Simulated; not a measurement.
**Equation of state of palladium, omega (AlB2-type)**

Method: DFT, PBE, plane waves (420 eV) with PAW, scalar-relativistic.

The cell is scaled uniformly from the relaxed one, with fractional coordinates and shape fixed. Energies are extrapolated to zero smearing, pressures are those at the given smearing. Magnetic state: spin not included.

```json
{"V (Å³/atom)": "13.814", "E − E₀ (meV/atom)": "144.0", "P (GPa)": "28.73"}
{"V (Å³/atom)": "14.442", "E − E₀ (meV/atom)": "57.4", "P (GPa)": "16.63"}
{"V (Å³/atom)": "15.069", "E − E₀ (meV/atom)": "12.6", "P (GPa)": "7.28"}
{"V (Å³/atom)": "15.697", "E − E₀ (meV/atom)": "0.0", "P (GPa)": "0.05"}
{"V (Å³/atom)": "16.325", "E − E₀ (meV/atom)": "12.3", "P (GPa)": "-5.51"}
{"V (Å³/atom)": "16.953", "E − E₀ (meV/atom)": "43.8", "P (GPa)": "-9.77"}
{"V (Å³/atom)": "17.581", "E − E₀ (meV/atom)": "89.9", "P (GPa)": "-13.01"}
```

Question: Fit a third-order Birch-Murnaghan equation.

Answer: V₀ = 15.67 Å³/atom, B₀ = 159 GPa, B₀′ = 5.5.

Run times: 7 timed runs behind this (PBE equation of state; inputs of 3 atoms) took 14 to 20 s of wall time each (median 17 s), on one thread (processor not recorded). The program was a development build.
